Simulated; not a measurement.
Molecular dynamics on a 1×1×1 supercell (4 atoms) of Cs3Bi (BiF3 type), relaxed with r2SCAN. Forces come from PBEsol: Langevin thermostat and barostat (NPT), 800 K, steps of 1.5 fs. Spin polarisation is off, nuclei are classical, and the run is far too short for thermal averages. The structure comes from a prototype and may be hypothetical.

```yaml
crystal:
  lattice:
    - [0.0, 4.6802265268, 4.6802265268]
    - [4.6802265268, 0.0, 4.6802265268]
    - [4.6802265268, 4.6802265268, 0.0]
  atoms:
    - { symbol: Cs, position: [0.25, 0.25, 0.25] }
    - { symbol: Cs, position: [0.75, 0.75, 0.75] }
    - { symbol: Cs, position: [0.5, 0.5, 0.5] }
    - { symbol: Bi, position: [0.0, 0.0, 0.0] }
kpoints:
  mp_grid: { grid: [2, 2, 2] }
hamiltonian:
  xc: pbesol
scf:
  occupations: { method: fermi_dirac, width: 0.069 }
md:
  ensemble: npt_langevin
  temperature: 800
  timestep: 1.5
  n_steps: 20
  initial_velocities: maxwell_boltzmann
  seed: 7788
```

Command: `dft run input.yaml --threads 4 --pin off --max-ram 3686MiB --backend cpu --events-out ev --progress --plain --runs-dir out`.

Q: What wall time did it need on 4 threads of Arm Neoverse N1 (shared host), and what peak of host memory did it reach?

A: About 25 s, with a peak of 0.58 GiB.

```csv
step,t (fs),T (K),free energy F from step 0 (meV/atom),kinetic energy (meV/atom),pressure (GPa),volume (Å³/atom),largest force (eV/Å)
0,0,600,0.0,77.6,-0.09,51.26,0.00
1,1.5,705,0.0,91.1,-0.06,51.25,0.01
2,3,793,0.0,102.5,-0.03,51.24,0.02
3,4.5,754,0.2,97.5,-0.05,51.26,0.03
4,6,893,0.3,115.4,-0.01,51.26,0.03
5,7.5,828,0.5,107.1,-0.02,51.24,0.04
6,9,792,0.6,102.4,-0.02,51.19,0.05
7,10.5,723,0.8,93.5,-0.03,51.14,0.06
8,12,640,1.0,82.8,-0.04,51.08,0.07
9,13.5,700,1.2,90.4,-0.02,51.03,0.08
10,15,663,1.5,85.7,-0.02,50.99,0.09
11,16.5,747,1.8,96.5,0.01,50.96,0.10
12,18,737,2.1,95.2,0.01,50.95,0.11
13,19.5,671,2.5,86.8,-0.01,50.95,0.12
14,21,634,2.9,82.0,-0.02,50.98,0.12
15,22.5,677,3.3,87.6,-0.01,50.99,0.13
16,24,735,3.8,95.1,0.01,51.00,0.14
17,25.5,791,4.2,102.2,0.03,51.02,0.14
18,27,812,4.7,105.0,0.03,51.05,0.15
19,28.5,731,5.2,94.5,0.00,51.09,0.16
20,30,848,5.8,109.7,0.03,51.15,0.17
```

The temperature goes from 600 K to 848 K in 30 fs. The first value is 3/4 of the setting, since velocities are drawn without the motion of the centre of mass and T is counted over all atoms.

Positions (Å) and forces (eV/Å) at step 20:
```
cell (Å): 0.000 4.677 4.677; 4.677 0.000 4.677; 4.677 4.677 0.000
Cs   2.476   2.276   2.338    -0.155   0.069  -0.002
Cs   7.008   6.984   6.928     0.019   0.030   0.130
Cs   4.663   4.662   4.719     0.065  -0.061  -0.080
Bi  -0.020   0.051   0.055     0.070  -0.038  -0.049
```
